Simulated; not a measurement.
Formation energy of ThN, relaxed from a CuPt-type start to space group Fm-3m (read at 0.02 Å)

The computed numbers are results of PBE, scalar-relativistic (no spin polarisation) in a plane-wave PAW code at 420 eV, 12×12×12 k-mesh, Gaussian smearing of 0.05 eV; PAW files: the program's generated set soft_2.

The start was a prototype's sites filled with these elements; the Crystallography Open Database holds the compound in this structure.

It takes space group Fm-3m (No. 225, cubic). Conventional cell: a = 5.172 Å, b = 5.172 Å, c = 5.172 Å, α = 90.00°, β = 90.00°, γ = 90.00°. Around Th (site symmetry m-3m) lie 6 N at 2.59 Å. N (site symmetry m-3m) has 6 Th at 2.59 Å as nearest neighbours. (Neighbours are counted to 15 % beyond the shortest distance.)

The elements were computed in their standard states (gases as isolated molecules) with the same datasets, cutoff and functional (metals past bismuth relaxed, though not below 94.5 % of their measured volumes, the rest of the way estimated from pressure and bulk modulus). Absolute energies hang on the potentials; compare differences alone.

Energy of the relaxed cell (2 atoms, smearing extrapolated to zero): -13620.762 eV. Elements, in eV/atom: Th -13233.677, N -384.013.

Problem. What is the formation energy?

Solution. [-13620.762 − (1 × -13233.677 + 1 × -384.013)] / 2 = -1.54 eV/atom, or -148 kJ per mole of atoms.

The value is for 0 K, without zero-point energy and without any correction for the binding of gas molecules. The functional's error in the binding of N₂ enters directly. A negative value shows stability against the elements alone, not against other compounds or structures.

With 17 valence electrons in the calculation's cell and no magnetic order, the bands, two electrons each, can't all be full or empty: band theory demands a metal. (Only strong correlation, outside this picture, could make a Mott insulator of it.) A formal count (Th⁴⁺, N³⁻) leaves 1 electron a formula unit beyond the anions' closed shells. It goes into the bands above the anion p states, which fits the metal found.

No spin–orbit coupling, a notable omission for heavy elements. Spin polarisation wasn't tried.

Wall time of the runs with 2 atoms in the input, where recorded: PBE fixed-volume relaxation (7 runs), 3.8 to 5.4 s each; PBE single point, 10 s. They ran on 2 threads (processor not recorded). The times give a sense of scale, and aren't a controlled comparison. The program was a development build.
